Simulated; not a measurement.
Method: DFT PBE, scalar-relativistic, plane waves, PAW. All cells share a 420 eV cutoff and Γ-centred k meshes spaced at most about 0.3 Å⁻¹ (about 0.25 or finer for metals, 2π included). No spin polarisation.

All energies are static (0 K, no zero-point motion).

Two relaxed structures of Be2B3:

1.

```
Be B
1.0
     2.07802   -3.24056    0.00000
     2.07802    3.24056    0.00000
     0.00000    0.00000    2.83993
Be B
2 3
Direct
  0.72997 0.27003 0.50000
  0.27003 0.72997 0.50000
  0.50000 0.50000 0.00000
  0.78720 0.78720 0.50000
  0.21280 0.21280 0.50000
```

2.

```
Be B
1.0
     2.93766    0.00000    0.00000
     0.00000    2.93766    0.00000
     0.00000    0.00000    4.32815
Be B
2 3
Direct
  0.50000 0.00000 0.32149
  0.00000 0.50000 0.67851
  0.00000 0.00000 0.00000
  0.50000 0.00000 0.78927
  0.00000 0.50000 0.21073
```

Question: Which would you expect to be lower, and how large is the difference?

Answer: Cell 1 is lower, by 42 meV/atom. Cell 1 has space group Cmmm (No. 65), 7.6 Å³/atom and no gap on its mesh; cell 2 has space group P-4m2 (No. 115), 7.5 Å³/atom and no gap. Counting B atoms around Be (those within 1.25 times the shortest such distance or 1.15 times the sum of covalent radii, 1.27 where that leaves under three), cell 1 has Be 6 and cell 2 has Be 8. Cell 1 and cell 2 both hold B–B nets. Even the lower one lies +0.26 eV/atom against the reference forms of the elements (uncorrected), so neither is stable at this level. Both come from invented guesses. The lowest form computed isn't among them: it has space group C2/m (No. 12), 7.7 Å³/atom and lies 235 meV/atom below the best shown.

Cells relaxed within their symmetry can be saddle points. Some structure types and database cells were kept out of the candidates from the start, so a known form may be missing.
